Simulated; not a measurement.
Energy ranking of SrB₃ structures

All numbers below come from DFT PBE, scalar-relativistic, plane waves, PAW. All cells share a 420 eV cutoff and Γ-centred k meshes spaced at most about 0.3 Å⁻¹ (about 0.25 or finer for metals, 2π included). No spin polarisation.

The zero of energy is the elements' standard structures at the same level; no fitted shifts are applied.

These are static total energies at zero pressure. Only the structures computed here compete, so a lower one can exist.

Invented guesses were relaxed alike, and ends that match in structure were merged. ΔE counts from the first row. Coordination counts B atoms around Sr (those within 1.25 times the shortest such distance or 1.15 times the sum of covalent radii; a plus sign parts nearer from farther groups). The ends were matched against large subsets of the Crystallography Open Database and the Materials Project, so a missing match doesn't prove that a structure is unreported.

```tsv
#	reached from	type and space group	atoms	Å³/atom	coordination	ΔE (meV/atom)	gap on mesh (eV)	in databases
1	random cell without symmetry	P2/m (No. 10)	4	12.6	Sr 2+10	0	0.00	no match
2	anti-Na3As type (P6_3/mmc)	anti-Na3As, P6_3/mmc (No. 194)	8	17.9	Sr 11	1671	0.00	no match
3	random cell	BiF3 (D0_3), Fm-3m (No. 225)	4	13.2	Sr 8+6	1684	0.00	no match
4	NdIr3 type (Pm-3m)	Cu3Au (L1_2), Pm-3m (No. 221)	4	14.2	Sr 12	1835	0.00	no match
```

The lowest: Space group P2/m (No. 10), monoclinic, a = 3.522 Å, b = 3.028 Å, c = 4.807 Å, β = 99.9°. Sr is surrounded by 2 B at 2.72 Å, 8 B at 2.97–2.98 Å, 2 Sr at 3.03 Å and 2 B at 3.22 Å; B on a site of symmetry m has 4 B at 1.76–1.80 Å and 4 Sr at 2.97–2.98 Å; B on a site of symmetry 2/m has 4 B at 1.76 Å and 2 Sr at 2.72 Å. Its energy over the elements is +0.13 eV/atom. A positive value: parting into the elements would lower its energy. An observed structure of this formula, if there is one, may be missing.

```cif
data_structure
_symmetry_space_group_name_H-M 'P2/m'
_symmetry_Int_Tables_number 10
_cell_length_a 3.5221
_cell_length_b 3.0283
_cell_length_c 4.8069
_cell_angle_alpha 90.000
_cell_angle_beta 99.930
_cell_angle_gamma 90.000
_cell_volume 50.50
loop_
_atom_site_label
_atom_site_type_symbol
_atom_site_symmetry_multiplicity
_atom_site_Wyckoff_symbol
_atom_site_fract_x
_atom_site_fract_y
_atom_site_fract_z
_atom_site_occupancy
Sr1 Sr 1 d 0.50000 0.00000 0.00000 1
B1 B 2 n 0.75575 0.50000 0.53302 1
B2 B 1 c 0.00000 0.00000 0.50000 1
```

The second: Space group P6_3/mmc (No. 194), hexagonal, a = 4.754 Å, c = 7.306 Å. Sr has 11 B at 2.74–2.86 Å; B on a site of symmetry -6m2 is surrounded by 3 Sr at 2.74 Å and 6 B at 2.86 Å; B on a site of symmetry 3m is surrounded by 1 B at 1.59 Å, 4 Sr at 2.86 Å and 3 B at 2.86 Å. Counting B atoms around Sr, the first has Sr 2+10 and the second has Sr 11. The first holds B–B nets (shortest 1.76 Å); the second holds B–B pairs (shortest 1.59 Å). Cells relaxed within their symmetry can be saddle points. Some structure types and database cells were kept out of the candidates from the start, so a known form may be missing.
